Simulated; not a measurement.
Mg₂Ge built on the antifluorite prototype was put through the program (plane waves). The cell was relaxed with r2SCAN and then strained (xy shear, engineering strain (angle) -1.04 %), with the atoms relaxed again with r2SCAN; k points keep the names of the unstrained zone.

Structure:
```
CELL_PARAMETERS angstrom
-0.01655 3.18310 3.18310
3.18310 -0.01655 3.18310
3.16655 3.16655 0.00000
ATOMIC_POSITIONS crystal
Ge 0.00000 0.00000 0.00000
Mg 0.25034 0.25034 0.24966
Mg 0.74966 0.74966 0.75034
```

Output, abridged:
```
scf.n_extra_bands = 4 over 17 filled bands (N_el = 34.0): the run solves 21 bands
Crystal: 3 atoms, lattice volume = 64.501 Å³
Basis set: ecut = 420 eV, 1243 PW (Γ)
Bands: 21, of which v1, the nominal top of the filled ones, is band 17 counted from 1 (16 counted from 0)
Symmetry: 8 space group operations
Space group: Immm (ITA 71)
k-points: 95 of 512
preconditioner: auto → Kerker (q_TF=auto, 2.452 Å⁻¹)  [metal: Δε(μ)=0.024 eV  σ=0.020 eV  ℏωp=13.1 eV]
NSCF: frozen V_eff on 7 k-points
Free energy (F): -8143.403839 eV
Internal energy: -8143.403763 eV  (E = F + TS)
E sigma→0 (E₀):  -8143.403801 eV
Entropy (-TS):   -0.000077 eV (-0.026 meV/atom)
Fermi energy:    7.053286 eV
--- Per-component energies (eV) ---
  E_band       = -849.206873
  E_kinetic    = 263.604718
  E_local      = -5727.025358
  E_nonlocal   = 609.321352
  E_hartree    = 2257.265523
  E_xc         = -133.988628
  E_vxc        = -140.072972
  E_paw        = -2604.851259
  E_vpaw       = -369.565463
  E_ewald      = -2807.730436
  E_smearing   = -0.000077
--- Forces (eV/Å), atoms counted from 1 ---
  atom   1  Ge      0.00000      0.00000      0.00000
  atom   2  Mg      0.00000      0.00000      0.00538
  atom   3  Mg      0.00000      0.00000    -0.00538
--- Stress (GPa, compression-positive) ---
        1.352322       0.469336       0.000000
        0.469336       1.352322       0.000000
        0.000000       0.000000       1.350729
  P = ⅓ Tr σ = 1.3518 GPa (13.518 kbar)
--- Band table (eV; the first three rows and the last of 95) ---
  k-point 0: bands = […, -16.6571, -16.6570, -2.8002, 6.9520, 6.9786, 7.0077, 8.0683, 9.7600, 9.8267, 9.8863]
  k-point 1: bands = […, -16.6571, -16.6570, -2.6678, 5.6619, 6.7936, 6.8267, 8.6436, 10.0440, 10.1243, 10.3456]
  k-point 2: bands = […, -16.6571, -16.6569, -2.2973, 3.9954, 6.5057, 6.5315, 8.3942, 10.2129, 10.2603, 11.8051]
  k-point 94: bands = […, -16.6578, -16.6560, -1.0832, 2.4342, 4.9159, 5.0130, 7.1099, 7.5637, 14.9112, 14.9402]
```

The file bands.tsv (bands near the Fermi energy, numbered from 0, rounded):
```tsv
# k_distance	band_12	band_13	band_14	band_15	band_16	band_17	band_18	band_19	band_20
# fermi_ev = 7.053286
# [0, 0, 0] at k_distance = 0.000000
# [0.5, 0, 0.5] at k_distance = 0.987000
# [0.625, 0.25, 0.625] at k_distance = 1.335950
# [0.375, 0.375, 0.75] at k_distance = 1.938258
# [0.5, 0.5, 0.5] at k_distance = 2.543700
# [0.5, 0.25, 0.75] at k_distance = 3.241600
# [0.5, 0.5, 0] at k_distance = 4.725491
# levels_relative_to = fermi_ev
0.000	-23.710	-9.853	-0.101	-0.075	-0.046	1.015	2.707	2.773	2.833
0.987	-23.709	-8.136	-4.619	-2.089	-2.089	0.067	0.499	7.857	7.871
1.336	-23.710	-8.159	-4.182	-3.594	-1.756	0.647	3.074	5.989	6.034
1.938	-23.710	-8.151	-4.178	-3.576	-1.798	0.585	3.171	5.984	6.026
2.544	-23.710	-8.589	-4.931	-0.836	-0.819	0.939	2.652	2.692	4.749
3.242	-23.710	-8.105	-3.760	-3.760	-2.788	2.705	3.633	3.739	3.798
4.725	-23.709	-8.136	-4.619	-2.137	-2.040	0.057	0.510	7.858	7.887
```
In order the rows are Γ, X, U, K, L, W, X.

Problem. What input produced it? Give the YAML.

Solution.
```yaml
crystal:
  # lattice and atoms as above
kpoints:
  mp_grid: { grid: [8, 8, 8] }
  band_path:
    path:
      - [0.0, 0.0, 0.0]
      - [0.5, 0.0, 0.5]
      - [0.625, 0.25, 0.625]
      - [0.375, 0.375, 0.75]
      - [0.5, 0.5, 0.5]
      - [0.5, 0.25, 0.75]
      - [0.5, 0.5, 0.0]
    npoints: 1
hamiltonian:
  xc: pbe
scf:
  occupations: { method: fermi_dirac, width: 0.02 }
  n_extra_bands: 4
output:
  forces: true
  stress: true
  eigenvalues: true
```
A single point prints forces and stress when the output block asks for them. The lines shown narrow the functional down without fixing it; this is the one that was run. This is the file that was run; thresholds and some counts can't be read off the log exactly.

With PBE the valence top lies at Γ and the conduction bottom at X, 0.10 eV higher; the smallest vertical gap, at Γ, is 1.06 eV.

Command: `dft run input.yaml --threads 4 --pin off --max-ram 3686MiB --backend cpu --events-out ev --progress --plain --runs-dir out`.

Calculated for a static, non-magnetic cell.

The runs are scalar-relativistic, without spin-orbit coupling.

Cost: the PBE single point behind this (3 atoms in its input) took 2 s of wall time on 4 threads (processor not recorded). The program was a development build.
